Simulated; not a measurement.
PdS2 as a 2H monolayer was relaxed with 5 functionals in a PAW code, cell and atoms free, the symmetry of the start kept (meshes: PBE 12×12×1, r2SCAN 12×12×1, PBEsol 12×12×1, LDA 12×12×1, HSE06 6×6×1). No spin polarisation and no zero-point or thermal motion; the cell was built from a prototype and may be hypothetical.

The HSE06 result:
```
Pd S
1.0
     3.87697    0.00000    0.00000
    -1.93848    3.35755    0.00000
     0.00000    0.00000   30.18403
Pd S
1 2
Direct
  0.33333 0.66667 0.29817
  0.66667 0.33333 0.33209
  0.66667 0.33333 0.26426
```
The sheet repeats along a and b alone.

The sheet's in-plane cell has a = 3.877 Å, b = 3.877 Å (γ = 120.0°), and its outermost atoms lie 2.05 Å apart along the normal. Around Pd lie 6 S at 2.46 Å; around S lie 1 S at 2.05 Å and 3 Pd at 2.46 Å.

(1) What lattice does r2SCAN give?

(2) What lattice does PBE give?

(3) Held at the r2SCAN cell, what mean stress do LDA and PBE find, and does its sign point to their own minimum?

Answers

(1) a = 3.885 Å; the area differs by +0.4 % from HSE06's. Pd is surrounded by 6 S at 2.47 Å; S is surrounded by 1 S at 2.07 Å and 3 Pd at 2.47 Å.

(2) a = 3.909 Å; the area differs by +1.7 % from HSE06's. Pd is surrounded by 6 S at 2.48 Å; S is surrounded by 1 S at 2.08 Å and 3 Pd at 2.48 Å.

(3) Yes. LDA -2.47 N/m, and its relaxed area is -4.9 % from r2SCAN's; PBE +0.71 N/m, and its relaxed area is +1.2 % from r2SCAN's. Compression counts positive, so a positive stress asks for a larger cell.

Cost: 7 timed runs behind this (inputs of 3 atoms) took 4.8 to 54 s of wall time each (median 7.6 s), on 2 threads of AMD EPYC 7R13 (Zen 3), plus one NVIDIA H100 GPU for 5 of the runs. Among them: LDA relaxation, 4.8 s on one NVIDIA H100 GPU, with 2 threads; HSE06 relaxation, 54 s on one NVIDIA H100 GPU, with 2 threads. Each time covers all that its run computed. The hosts were shared, so the times are rough. The program was a development build.
